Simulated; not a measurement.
## A sheet of SiS₂ under strain

A free-standing layer, 3 atoms in a cell of 3.216 × 3.216 Å at 120° (1H type), 2.91 Å between its outer nuclei, built from a prototype, its stability not tested in these runs. The program: PBE+D3(BJ), PAW, 420 eV, 12×12×1 mesh. It is strained by x per cent equally along both axes, atoms relaxed; y is the tensile stress along x per length. The small cell can't ripple, as a free sheet would under compression.

```
x (%) y (N/m)
 -4.0    -7.64
 -2.0    -3.47
  0.0     0.01
  2.0     3.07
  4.0     5.57
  7.0        ?
```

Problem. Fit y = c1 x + c2 x² to the other rows, give the stiffness, and predict the missing row.

Solution. Least squares on the rows shown. y = 1.648 x − 0.06382 x². The stiffness C11 + C12 is 100 c1 = 165 N/m, and the parabola would peak at x = 13 %, far outside the rows, so that is no strength. At x = 7.0 the fit asked for gives 8.41 N/m. The run gave 8.42 N/m, so the fit is 0.01 N/m too low, within the rms miss on the fitted rows (0.04 N/m). The form still works here, 38 % of the fitted range beyond its end.

Spin polarisation was left out, and a magnetic state may lie lower. Where the gap has closed, the smearing of 0.02 eV or less is narrow for a metal on this mesh.

Wall-clock times with 3 atoms in the input, where recorded: PBE+D3(BJ) relaxation (5 runs), 24 to 32 s each; PBE+D3(BJ) cell relaxation, 30 s. They ran on one thread (processor not recorded). The times give a sense of scale, and aren't a controlled comparison. The program was a development build.
